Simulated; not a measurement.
**Calculated ⁹¹Zr nuclear quadrupole resonance for Zr₃N₄**

Cell: a structure deposited in the COD whose atoms were relaxed with PBE, the cell held.

Space group I-43d (No. 220); a = 6.7400 Å.

```csv
site,Wyckoff,site symmetry,x,y,z
Zr,12a,-4..,0.3750,0.0000,0.2500
N,16c,.3.,0.0687,0.0687,0.0687
```

One atom of each set is listed; the run and its k-mesh use a cell of 14 atoms with edges of 5.84, 5.84, 5.84 Å.

Level of theory: DFT, PBEsol, plane waves and PAW, scalar-relativistic, 420 eV cutoff, Γ-centred 6×6×6 k-points, Fermi–Dirac smearing 0.02 eV.

⁹¹Zr: I = 5/2, Q = -176.0 mb (year-2017 value). Static lattice, zero field.

(1) At which frequencies do the ⁹¹Zr NQR lines lie?

Results:

(1) For I = 5/2 and η = 0 the lines are 3|C_Q|/20 and twice that; η pulls their ratio below 2.

```tsv
site	atoms	V_zz (10²¹ V/m²)	C_Q (MHz)	η	line frequencies (MHz)
Zr	6	9.97	-42.4	0.00	6.36, 12.7
```

An axis of threefold or higher order runs through Zr, so V_zz lies along it and η is zero.

Without spin–orbit coupling (the program notes it for Zr) the gradients can shift by some per cent, and by up to a factor of two, as the program warns.

Time and hardware: the run behind this (14 atoms in its input) took 6.1 s of wall time on 4 threads of Intel Xeon Platinum 8259CL (Skylake/Cascade Lake), with a peak memory of 0.65 GiB. The host was shared, so the time is rough. The program was a development build.
